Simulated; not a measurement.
Method: DFT PBE, scalar-relativistic, plane waves, PAW. All cells share a 420 eV cutoff and Γ-centred k meshes spaced at most about 0.3 Å⁻¹ (about 0.25 or finer for metals, 2π included). Cells run with spin keep no moment; the others have no spin polarisation.

Temperature and zero-point effects are left out.

Compare these two cells of ScSiS3, each relaxed at this level.

A.

```
CELL_PARAMETERS angstrom
5.05886 0.00000 0.00000
0.00000 5.05886 0.00000
0.00000 0.00000 4.96451
ATOMIC_POSITIONS crystal
Sc 0.00000 0.00000 0.50000
Si 0.50000 0.50000 0.50000
S 0.50000 0.00000 0.50000
S 0.00000 0.50000 0.50000
S 0.00000 0.00000 0.00000
```

B.

```
CELL_PARAMETERS angstrom
6.84504 0.00000 0.00000
-3.42252 5.92798 0.00000
0.00000 0.00000 5.50968
ATOMIC_POSITIONS crystal
Sc 0.33333 0.66667 0.28479
Si 0.33333 0.66667 0.80180
S 0.17354 0.82646 0.00772
S 0.17354 0.34707 0.00772
S 0.65293 0.82646 0.00772
```

Question: Which is lower in energy, and by how much?

Answer: A is lower, by 7 meV/atom. A has space group P4/mmm (No. 123), 25.4 Å³/atom and no gap on its mesh; B has space group P3m1 (No. 156), 44.7 Å³/atom and no gap. Counting S atoms around Sc and Si (those within 1.25 times the shortest such distance or 1.15 times the sum of covalent radii, 1.27 where that leaves under three), A has Sc 6, Si 4 and B has Sc 3, Si 3. In A, around Sc lie 6 S at 2.48–2.53 Å; Si has 4 S at 2.53 Å; S on a site of symmetry mmm is surrounded by 2 Sc at 2.53 Å and 2 Si at 2.53 Å; 1 more site not described. In B, Sc is surrounded by 3 S at 2.43 Å, 1 Si at 2.66 Å and 1 Si at 2.85 Å; around Si lie 3 S at 2.21 Å, 1 Sc at 2.66 Å and 1 Sc at 2.85 Å; S has 1 Si at 2.21 Å and 1 Sc at 2.43 Å. Both come from invented guesses. The lowest form computed isn't among them: it has space group P4mm (No. 99), 21.2 Å³/atom and lies 0.37 eV/atom below the best shown.

The k mesh leaves some 4 meV/atom of noise in the energy of each metallic cell. No dispersion correction is applied, so the spacing and binding between layers, chains or molecules are poorly described (P3m1), and this can change margins and order among such cells. In P3m1 an odd number of electrons in the primitive cell allows no gap without spin; a larger cell or a magnetic state could open one. A magnetic state wasn't ruled out in cells without spin, among them P3m1. Cells relaxed within their symmetry can be saddle points. Some types were kept out of the candidates beforehand, so the set may lack a known form.
